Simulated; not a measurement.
Zone-centre phonons of HgTe: input and output

Method: DFT HSE06, scalar-relativistic, plane waves, PAW.

Launched with:
```bash
dft run input.yaml --threads 4 --pin off --max-ram 12288MiB --backend cpu --events-out ev --progress --plain --runs-dir out
```

Input (bare energies are in eV):
```yaml
crystal:
  lattice:
    - [0.0, 3.0343, 3.0343]
    - [3.0343, 0.0, 3.0343]
    - [3.0343, 3.0343, 0.0]
  atoms:
    - { symbol: Hg, position: [0.0, 0.0, 0.0] }
    - { symbol: Te, position: [0.5, 0.5, 0.5] }
basis:
  ecutwfc: 420
kpoints:
  mp_grid: { grid: [10, 10, 10] }
hamiltonian:
  xc: hse06
scf:
  occupations: { method: fermi_dirac, width: 0.15 }
output:
  eigenvalues: true
phonons:
  method: fd
  eigenvectors: true
  amplitude: 0.01
  supercell: [1, 1, 1]
```

The end of the output:
```
--- Phonons: 2 displaced members + reference (amplitude 0.01 Å, Σ member SCF iterations 27) ---
  symmetry images taken by strict's conditions (phonons.symmetry_images: auto; settled by no image being taken that strict refuses)
  ASR residual: 3.990e-4 → 0.000e0 eV/Å²; symmetrization residual: 1.118e-5 eV/Å²
  largest component of a force at the reference: 7.9e-30 eV/Å
  ASR residual per site (eV/Å²): 3.99e-4 1.70e-5
  Γ frequencies (cm⁻¹): 0.00 0.00 0.00 75.74 75.74 75.74
  density of states and harmonic sums: on the 18×18×18 q-mesh, interpolated from the force constants of a 1×1×1 supercell (no non-analytic term)
  largest difference from the sums on the solved wave vectors: F 7.89e-1 eV, S 1.05e-3 and C_V 2.58e-4 eV/K
  zero-point energy: 0.019301 eV/cell skipped modes (ω ≤ 0): 3   left out of the sums: 8.57e-5 of the cell's modes: C_V's classical limit lies that fraction below 3 k_B per atom; for a crystal, a wire or a layer, F and S can be off by ...
```

The run took 2.5 min on 4 threads of Intel(R) Xeon(R) Platinum 8375C CPU @ 2.90GHz (Ice Lake), on a shared host, peak memory 7.7 GiB.

The cell is the ideal cubic rocksalt prototype; this isn't the usual structure of the compound. In a metal, frequencies and elastic constants depend on the k mesh and the smearing, soft modes and shear constants most. Spin–orbit coupling is left out, which matters for heavy elements.